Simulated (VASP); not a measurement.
# Zn (R-3m) in VASP: notebook

The runs below take Zn through single point, relaxation of cell and atoms, with PBE.

Everything below comes from runs of VASP 6.6.1. Logs are shortened: lines on timing, memory, paths and dates and some standing lists are left out, and cuts for length are marked.

**1. The structure**

The structure is trigonal, space group R-3m (No. 166). Conventional cell: a = 2.934 Å, b = 2.934 Å, c = 21.272 Å, α = 90.00°, β = 90.00°, γ = 120.00°. Zn (site symmetry -3m) has 12 Zn at 2.91 to 2.93 Å as nearest neighbours. Zn (site symmetry 3m) is surrounded by 12 Zn at 2.91 to 2.93 Å.

The cell was built by a generator and needn't be a form met in nature.

**2. Single point, PBE**

File INCAR:

```
SYSTEM = Zn
ALGO = Fast ; EDIFF = 1E-6
ENCUT = 520 ; GGA = PE
ISIF = 2 ; ISMEAR = 0
LASPH = .TRUE. ; LCHARG = .TRUE.
LELF = .TRUE. ; LREAL = .FALSE.
LVHAR = .TRUE. ; LWAVE = .FALSE.
NBANDS = 25 ; NELM = 100
PREC = Accurate ; SIGMA = 0.1
```

File KPOINTS:

```
k-points
0
G
  9 9 9
  0 0 0
```

File POSCAR:

```
Zn
1.0
    1.4671859615      0.8470802098      7.0908176894
   -1.4671859615      0.8470802098      7.0908176894
    0.0000000000     -1.6941604196      7.0908176894
Zn
3
Direct
    0.0000000000      0.0000000000      0.0000000000
    0.2222200000      0.2222200000      0.2222200000
    0.7777800000      0.7777800000      0.7777800000
```

Potentials or basis: VASP PAW PBE potentials, release 64 (Zn).

On the command line:

```bash
$ cat potpaw_PBE.64/Zn/POTCAR > POTCAR
$ mpirun -np 1 vasp_std > vasp.out
```

OUTCAR:

```text
SYSTEM = Zn
   EDIFF = 1E-6
   ENCUT = 520
   GGA = PE
   ISIF = 2
   ISMEAR = 0
   LASPH = .TRUE.
   LREAL = .FALSE.
   NELM = 100
   PREC = Accurate

 ion  position               nearest neighbor table
   1  0.000  0.000  0.000-   3 2.91   2 2.91   3 2.91   3 2.91   2 2.91   2 2.91
   2  0.222  0.222  0.222-   3 2.91   3 2.91   3 2.91   1 2.91   1 2.91   1 2.91
   3  0.778  0.778  0.778-   2 2.91   2 2.91   2 2.91   1 2.91   1 2.91   1 2.91

  LATTYP: Found a trigonal (rhomboedric) cell.
 ALAT       =     7.2903960820
 COS(alpha) =     0.9189975651

  Lattice vectors:

 A1 = (   1.4671859615,   0.8470802098,   7.0908176894)
 A2 = (  -1.4671859615,   0.8470802098,   7.0908176894)
 A3 = (   0.0000000000,  -1.6941604196,   7.0908176894)

Analysis of symmetry for initial positions (statically):
=====================================================================
 Subroutine PRICEL returns:
 Original cell was already a primitive cell.

 Routine SETGRP: Setting up the symmetry group for a
 trigonal (rhombohedral) supercell.

 Subroutine GETGRP returns: Found 12 space group operations
 (whereof 12 operations were pure point group operations)
 out of a pool of 12 trial point group operations.

The static configuration has the point symmetry D_3d.

Analysis of symmetry for dynamics (positions and initial velocities):
=====================================================================
 Subroutine PRICEL returns:
 Original cell was already a primitive cell.

 Routine SETGRP: Setting up the symmetry group for a
 trigonal (rhombohedral) supercell.

 Subroutine GETGRP returns: Found 12 space group operations
 (whereof 12 operations were pure point group operations)
 out of a pool of 12 trial point group operations.

The dynamic configuration has the point symmetry D_3d.

 Subroutine INISYM returns: Found 12 space group operations
 (whereof 12 operations are pure point group operations),
 and found     1 'primitive' translations

----------------------------------------------------------------------------------------

                                     Primitive cell

  volume of cell :      52.8758

  direct lattice vectors                    reciprocal lattice vectors
     1.467185962  0.847080210  7.090817689     0.340788430  0.196754292  0.047009153
    -1.467185962  0.847080210  7.090817689    -0.340788430  0.196754292  0.047009153
     0.000000000 -1.694160420  7.090817689     0.000000000 -0.393508583  0.047009153

  length of vectors
     7.290396082  7.290396082  7.290396082     0.396306530  0.396306530  0.396306530

  position of ions in fractional coordinates (direct lattice)
     0.000000000  0.000000000  0.000000000
     0.222220000  0.222220000  0.222220000
     0.777780000  0.777780000  0.777780000

  ion indices of the primitive-cell ions
   primitive index   ion index
                 1           1
                 2           2
                 3           3

----------------------------------------------------------------------------------------

 KPOINTS: k-points

Automatic generation of k-mesh.
 Grid dimensions read from file:
 generate k-points for:    9    9    9

 Generating k-lattice:

  Cartesian coordinates                     Fractional coordinates (reciprocal lattice)
     0.037865381  0.021861588  0.005223239     0.111111111  0.000000000  0.000000000
    -0.037865381  0.021861588  0.005223239     0.000000000  0.111111111  0.000000000
     0.000000000 -0.043723176  0.005223239     0.000000000  0.000000000  0.111111111

  Length of vectors
     0.044034059  0.044034059  0.044034059

  Shift w.r.t. Gamma in fractional coordinates (k-lattice)
     0.000000000  0.000000000  0.000000000

 Subroutine IBZKPT returns following result:
 ===========================================

 Found     85 irreducible k-points:

 Following reciprocal coordinates:
            Coordinates               Weight
  0.000000  0.000000  0.000000      1.000000
  0.111111 -0.000000 -0.000000      6.000000
  0.222222 -0.000000  0.000000      6.000000
  0.333333 -0.000000  0.000000      6.000000
  0.444444 -0.000000  0.000000      6.000000
  0.111111  0.111111  0.000000      6.000000
[... 16 lines left out ...]
 -0.333333  0.333333  0.000000      6.000000
  0.444444  0.444444  0.000000      6.000000
 [... further k-points ...]
   k-points           NKPTS =     85   k-points in BZ     NKDIM =     85   number of bands    NBANDS=     25
   number of dos      NEDOS =    301   number of ions     NIONS =      3
   total plane-waves  NPLWV = 157464
   dimension x,y,z NGX =    54 NGY =   54 NGZ =   54
   dimension x,y,z NGXF=   108 NGYF=  108 NGZF=  108
   ions per type =               3
   NGX,Y,Z   is equivalent  to a cutoff of  12.31, 12.31, 12.31 a.u.
   NGXF,Y,Z  is equivalent  to a cutoff of  24.63, 24.63, 24.63 a.u.
 SYSTEM =  Zn
   PREC   = accura    normal or accurate (medium, high low for compatibility)
   ISTART =      0    job   : 0-new  1-cont  2-samecut
   ICHARG =      2    charge: 1-file 2-atom 10-const
   ISPIN  =      1    spin polarized calculation?
   LNONCOLLINEAR =      F non collinear calculations
   LSORBIT =      F    spin-orbit coupling
   LASPH  =      T    aspherical Exc in radial PAW
   ENCUT  =  520.0 eV  38.22 Ry    6.18 a.u.  13.56 13.56 13.56*2*pi/ulx,y,z
   NELM   =    100;   NELMIN=  2; NELMDL= -5     # of ELM steps
   EDIFF  = 0.1E-05   stopping-criterion for ELM
   LREAL  =      F    real-space projection
   EDIFFG = 0.1E-04   stopping-criterion for IOM
   NSW    =      0    number of steps for IOM
   IBRION =     -1    ionic relax: 0-MD 1-quasi-New 2-CG
   NFREE  =      0    steps in history (QN), initial steepest desc. (CG)
   ISIF   =      2    stress and relaxation
   ISYM   =      2    0-nonsym 1-usesym 2-fastsym
   POTIM  = 0.5000    time-step for ionic-motion
   TEBEG  =    0.0;   TEEND  =   0.0 temperature during run
   PSTRESS=    0.0 pullay stress
   NELECT =      36.0000    total number of electrons
   NUPDOWN=      -1.0000    fix difference up-down
   EMIN   =  10.00;   EMAX   =-10.00  energy-range for DOS
   EFERMI =   0.00;   METHOD = LEGACY
   ISMEAR =     0;   SIGMA  =   0.10  broadening in eV -4-tet -1-fermi 0-gaus
   EFERMI_NEDOS =   21; number of points for ismear=-14 and -15
   IALGO  =     68    algorithm
   IMIX   =      4    mixing-type and parameters
     AMIX     =   0.40;   BMIX     =  1.00
     AMIX_MAG =   1.60;   BMIX_MAG =  1.00
  volume/ion in A,a.u.               =      17.63       118.94
  Fermi-wavevector in a.u.,A,eV,Ry     =   1.440201  2.721586 28.220935  2.074180
  Thomas-Fermi vector in A             =   2.558972
   LORBIT       =      0    0 simple, 1 ext, 2 COOP (PROOUT), +10 PAW based schemes
   GGA     = PE    functional components
   LHFCALC =     F    Hartree Fock is set to
   AEXX    =    0.0000 exact exchange contribution
   IVDW    =     0    specifies the selected vdW correction
   LEPSILON=     F    determine dielectric tensor
   LRPA    =     F    only Hartree local field effects (RPA)
 non-spin polarized calculation
 RMM-DIIS sequential band-by-band and
 Gauss-broadening in eV      SIGMA  =   0.10
  energy-cutoff  :      520.00
  volume of cell :       52.88
 maximum number of plane-waves:      1467
 NGX is ok and might be reduce to    54

 number of electron      36.0000000 magnetization

 Free energy of the ion-electron system (eV)
  ---------------------------------------------------
  ext. energy  EPLUGINS =         0.00000000
  ---------------------------------------------------
  free energy    TOTEN  =        -3.05060871 eV

  energy without entropy =       -3.04627671  energy(sigma->0) =       -3.04844271

 E-fermi :   2.1652     XC(G=0): -10.8143

 val. band max:        2.1478309885   @ k =  -0.3333   0.4444   0.3333
 cond. band min:       2.2425680856   @ k =  -0.2222   0.2222   0.2222
 fundamental gap:      0.0947370970
 Fermi energy:         2.1652131855

 k-point     1 :       0.0000    0.0000    0.0000
  band No.  band energies     occupation
      1      -7.1336      2.00000
      2      -5.6633      2.00000
      3      -5.6467      2.00000
      4      -5.1905      2.00000
      5      -5.1905      2.00000
      6      -5.1736      2.00000
[... 17 lines left out ...]
     24      15.9904      0.00000
     25      17.4637      0.00000

 k-point     2 :       0.1111   -0.0000   -0.0000
  band No.  band energies     occupation
      1      -6.8376      2.00000
      2      -5.5678      2.00000
      3      -5.5474      2.00000
      4      -5.2246      2.00000
      5      -5.2193      2.00000
      6      -5.1490      2.00000
[... 17 lines left out ...]
     24      14.8243      0.00000
     25      16.0998      0.00000

 k-point     3 :       0.2222   -0.0000    0.0000
  band No.  band energies     occupation
      1      -6.0501      2.00000
      2      -5.4485      2.00000
      3      -5.4295      2.00000
      4      -5.3174      2.00000
      5      -5.2643      2.00000
      6      -5.1895      2.00000
[... 17 lines left out ...]
     24      12.6279      0.00000
     25      12.9682      0.00000

 k-point     4 :       0.3333   -0.0000    0.0000
  band No.  band energies     occupation
      1      -5.6370      2.00000
      2      -5.5142      2.00000
      3      -5.4842      2.00000
      4      -5.4267      2.00000
      5      -5.3765      2.00000
      6      -5.1647      2.00000
[... 17 lines left out ...]
     24      11.1595      0.00000
     25      11.5360      0.00000
[... 477 lines left out ...]
 k-point    22 :      -0.4444    0.3333    0.0000
  band No.  band energies     occupation
      1      -5.5280      2.00000
      2      -5.4613      2.00000
      3      -5.4263      2.00000
      4      -5.3719      2.00000
      5      -5.2624      2.00000
      6      -5.2329      2.00000
[... 17 lines left out ...]
     24       7.6255      0.00000
     25       8.0315      0.00000

 k-point    23 :      -0.3333    0.3333    0.0000
  band No.  band energies     occupation
      1      -5.4791      2.00000
      2      -5.4060      2.00000
      3      -5.4016      2.00000
      4      -5.3406      2.00000
      5      -5.2774      2.00000
      6      -5.2022      2.00000
[... 17 lines left out ...]
     24       7.1241      0.00000
     25       9.3443      0.00000

 k-point    24 :       0.4444    0.4444    0.0000
  band No.  band energies     occupation
      1      -5.6751      2.00000
      2      -5.6328      2.00000
      3      -5.5384      2.00000
      4      -5.4835      2.00000
      5      -5.2962      2.00000
      6      -5.2648      2.00000
[... 17 lines left out ...]
     24       9.7392      0.00000
     25      12.9353      0.00000

 [... further k-points ...]

------------------------ aborting loop because EDIFF is reached ----------------------------------------

  FORCE on cell =-STRESS in cart. coord.  units (eV):
  Direction    XX          YY          ZZ          XY          YZ          ZX
  --------------------------------------------------------------------------------------
  -------------------------------------------------------------------------------------
  Total       -2.1828753     -2.1828753     -2.4053221      0.0000000     -0.0000000      0.0000000
  in kB      -66.1427480    -66.1427480    -72.8830519      0.0000000     -0.0000000      0.0000000
  external PRESSURE =     -68.3895159 kB  Pullay stress =       0.0000000 kB

 VOLUME and BASIS-vectors are now :
 -----------------------------------------------------------------------------
  energy-cutoff  :      520.00
  volume of cell :       52.88
      direct lattice vectors                 reciprocal lattice vectors
     1.467185962  0.847080210  7.090817689     0.340788430  0.196754292  0.047009153
    -1.467185962  0.847080210  7.090817689    -0.340788430  0.196754292  0.047009153
     0.000000000 -1.694160420  7.090817689     0.000000000 -0.393508583  0.047009153

 POSITION                                       TOTAL-FORCE (eV/Angst)
 -----------------------------------------------------------------------------------
      0.00000      0.00000      0.00000         0.000000      0.000000      0.000000
      0.00000      0.00000      4.72716         0.000000     -0.000000      0.010585
      0.00000      0.00000     16.54529         0.000000      0.000000     -0.010585
 -----------------------------------------------------------------------------------
    total drift:                                0.000000     -0.000000      0.000000

  FREE ENERGIE OF THE ION-ELECTRON SYSTEM (eV)
  ---------------------------------------------------
  free  energy   TOTEN  =        -3.0506087114 eV

  energy  without entropy=       -3.0462767079  energy(sigma->0) =       -3.04844271
```

It took 3.4 min on 1 thread of Intel Xeon 6975P-C (Granite Rapids), shared host; peak memory 0.42 GiB.

Results:

- Free energy: -3.0506 eV
- Pressure: -6.8 GPa
- Largest force: 0.011 eV/Å
- Band gap on the k mesh: none (metal or under the smearing width)

Forces in eV/Å, atoms in the order of the input:
```
Zn   0.000  0.000  0.000
Zn   0.000  0.000  0.011
Zn   0.000  0.000 -0.011
```

**3. Relaxation of cell and atoms, PBE**

This run uses another cell than the first one: it holds 12 atoms, not 3.

File INCAR:

```
SYSTEM = Zn
PREC = Accurate
ENCUT = 600
EDIFF = 1E-6
ISMEAR = 0
SIGMA = 0.1
LREAL = .False.
LASPH = .True.
NELM = 100
ALGO = Fast
ISIF = 3
LWAVE = .False.
LCHARG = .False.
GGA = PE
IBRION = 2
NSW = 90
EDIFFG = -0.04
```

File KPOINTS:

```
regular mesh
0
Gamma
  3 3 3
  0 0 0
```

File POSCAR:

```
Zn
1.0
    3.2008880594      1.8480335828      5.4588014166
   -3.2008880594      1.8480335828      5.4588014166
    0.0000000000     -3.6960671654      5.4588014166
Zn
12
Direct
    0.0101900000      0.6536100000      0.0101900000
    0.0101900000      0.0101900000      0.6536100000
    0.6536100000      0.0101900000      0.0101900000
    0.9898100000      0.3463900000      0.9898100000
    0.3463900000      0.9898100000      0.9898100000
    0.9898100000      0.9898100000      0.3463900000
    0.2211800000      0.6306000000      0.2211800000
    0.2211800000      0.2211800000      0.6306000000
    0.6306000000      0.2211800000      0.2211800000
    0.7788200000      0.3694000000      0.7788200000
    0.3694000000      0.7788200000      0.7788200000
    0.7788200000      0.7788200000      0.3694000000
```

Potentials or basis: VASP PAW PBE potentials, release 64 (Zn).

On the command line:

```bash
$ cat potpaw_PBE.64/Zn/POTCAR > POTCAR
$ mpirun -np 1 vasp_std > vasp.out
```

It took 51 min on 1 thread of Intel Xeon Platinum 8259CL at 2.50GHz (Skylake/Cascade Lake), shared host; peak memory 0.45 GiB.

It converged, with:

```
Free energy                            : -10.3772 eV
Relaxed volume                         : 20.48 Å³/atom
Relaxed cell                           : a = 7.675 Å, b = 7.675 Å, c = 7.675 Å, α = 50.21°, β = 50.21°, γ = 50.21°
Space group after relaxing (to 0.05 Å) : R-3m (No. 166)
Energy gained by relaxing              : 541.9 meV/atom
Ionic steps                            : 21
Pressure after relaxing                : -0.1 GPa
Largest force after relaxing           : 0.039 eV/Å
Band gap on the k mesh                 : none (metal or under the smearing width)
```

Forces in eV/Å, atoms in the order of the input:
```
Zn   0.033 -0.019 -0.008
Zn   0.000  0.038 -0.008
Zn  -0.033 -0.019 -0.008
Zn  -0.033  0.019  0.008
Zn   0.033  0.019  0.008
Zn   0.000 -0.038  0.008
Zn   0.004 -0.002  0.007
Zn   0.000  0.004  0.007
Zn  -0.004 -0.002  0.007
Zn  -0.004  0.002 -0.007
Zn   0.004  0.002 -0.007
Zn   0.000 -0.004 -0.007
```

Stress tensor (GPa, compression positive):
```
-0.10  0.00  0.00
 0.00 -0.10  0.00
 0.00  0.00  0.04
```

Step by step:
```csv
step,energy change (eV),largest force (eV/Å),pressure (GPa),volume (Å³)
1,0.0000,3.6696,29.15,193.74
2,-5.6296,0.7245,-3.13,288.18
3,-5.9574,0.7328,0.18,259.29
4,-5.9612,0.7381,-0.48,262.86
5,-5.9615,0.7355,-0.22,261.34
6,-6.1247,0.4043,-0.35,261.18
7,-6.1717,0.4436,-0.33,260.96
8,-6.2323,0.3543,-0.14,259.04
9,-6.3196,0.2447,0.23,254.13
10,-6.3288,0.2569,0.56,251.92
11,-6.3837,0.1540,-0.34,255.61
12,-6.3928,0.0843,-1.01,258.36
13,-6.4267,0.0489,-0.84,255.98
14,-6.4765,0.1784,-0.25,248.75
15,-6.4779,0.2319,-0.04,247.00
16,-6.4947,0.0602,0.03,245.08
17,-6.4951,0.0736,0.10,245.31
18,-6.4981,0.0519,-0.05,246.02
19,-6.5002,0.0434,-0.21,247.08
20,-6.5025,0.0407,-0.08,246.29
21,-6.5031,0.0389,-0.05,245.78
```

Final structure:
```
CELL_PARAMETERS angstrom
3.25636 1.88006 6.69104
-3.25636 1.88006 6.69104
0.00000 -3.76012 6.69104
ATOMIC_POSITIONS crystal
Zn 0.04287 0.59518 0.04287
Zn 0.04287 0.04287 0.59518
Zn 0.59518 0.04287 0.04287
Zn 0.95713 0.40482 0.95713
Zn 0.40482 0.95713 0.95713
Zn 0.95713 0.95713 0.40482
Zn 0.23184 0.61865 0.23184
Zn 0.23184 0.23184 0.61865
Zn 0.61865 0.23184 0.23184
Zn 0.76816 0.38135 0.76816
Zn 0.38135 0.76816 0.76816
Zn 0.76816 0.76816 0.38135
```

Levels at points of the mesh, in eV from the Fermi level:
| k point | band 70 | band 71 | band 72 | band 73 | band 74 | band 75 |
| --- | --- | --- | --- | --- | --- | --- |
| (0.00, 0.00, 0.00) | -2.35 | -2.14 | -1.01 | -0.36 | -0.36 | 1.31 |

Caveat: the k mesh is coarse (spacing up to 0.40 Å⁻¹), so the values aren't converged; the volume moved by over 15 % at a fixed basis, so the end points are rough.

**4. Single point, PBE**

This run uses another cell than the first one: it holds 12 atoms, not 3.

File INCAR:

```
SYSTEM = Zn
  PREC = Accurate
  ENCUT = 520
  EDIFF = 1E-7
  ISMEAR = 0
  SIGMA = 0.1
  LREAL = .False.
  LASPH = .True.
  NELM = 100
  ALGO = Fast
  ISIF = 2
  LWAVE = .False.
  LCHARG = .True.
  GGA = PE
  LELF = .True.
  LVHAR = .True.
  NBANDS = 84
```

KPOINTS is that of step 3.

POSCAR is that of step 3.

On the command line:

```bash
$ cat potpaw_PBE.64/Zn/POTCAR > POTCAR
$ mpirun -np 1 vasp_std > vasp.out
```

It took 3.9 min on 1 thread of Intel Xeon Platinum 8259CL at 2.50GHz (Skylake/Cascade Lake), shared host; peak memory 0.36 GiB.

Results (log left out):

```yaml
Free_energy: -3.8771 eV
Pressure: 29.3 GPa
Largest_force: 3.670 eV/Å
Band_gap_on_the_k_mesh: none (metal or under the smearing width)
```

Forces in eV/Å, atoms in the order of the input:
```
Zn   1.292 -0.746 -0.601
Zn   0.000  1.492 -0.601
Zn  -1.292 -0.746 -0.601
Zn  -1.292  0.746  0.601
Zn   1.292  0.746  0.601
Zn   0.000 -1.492  0.601
Zn   3.117 -1.800  0.713
Zn   0.000  3.600  0.713
Zn  -3.117 -1.800  0.713
Zn  -3.117  1.800 -0.713
Zn   3.117  1.800 -0.713
Zn   0.000 -3.600 -0.713
```

Stress tensor (GPa, compression positive):
```
26.14  0.00  0.00
 0.00 26.14  0.00
 0.00  0.00 35.55
```

Levels at points of the mesh, in eV from the Fermi level:
```csv
k point,band 70,band 71,band 72,band 73,band 74,band 75
"(0.00, 0.00, 0.00)",-3.01,-2.66,-1.93,-0.83,-0.83,1.68
```

Caveat: the k mesh is coarse (spacing up to 0.40 Å⁻¹), so the values aren't converged; the pressure on the cell as given is tens of GPa; forces of over 1 eV/Å show positions far from the minimum, so gaps and moduli don't describe the material at rest.

**5. The runs side by side**

| task | cell | k mesh | cutoff (eV) | mesh quality | gap on the mesh (eV) | pressure (GPa) | largest force (eV/Å) |
| --- | --- | --- | --- | --- | --- | --- | --- |
| single point | R-3m, 17.63 Å³/atom | 9 × 9 × 9 | 520 | not flagged | none | -6.8 | 0.01 |
| relaxation of cell and atoms | relaxed | 3 × 3 × 3 | 600 | coarse | none | -0.1 | 0.04 |
| single point | R-3m, 16.15 Å³/atom | 3 × 3 × 3 | 520 | coarse | none | 29.3 | 3.67 |

Alike in all rows: level PBE; potentials or basis VASP PAW PBE potentials, release 64 (Zn); no spin polarisation; smearing gaussian 0.1 eV.

Caveats: some runs use coarse meshes; the volume moved by over 15 % at a fixed basis, so the end points are rough (some runs); the pressure on the cell as given is tens of GPa (some runs); forces of over 1 eV/Å show positions far from the minimum, so gaps and moduli don't describe the material at rest (some runs).

Total energies depend on the potentials used, so only differences within one code and one set of settings carry meaning.
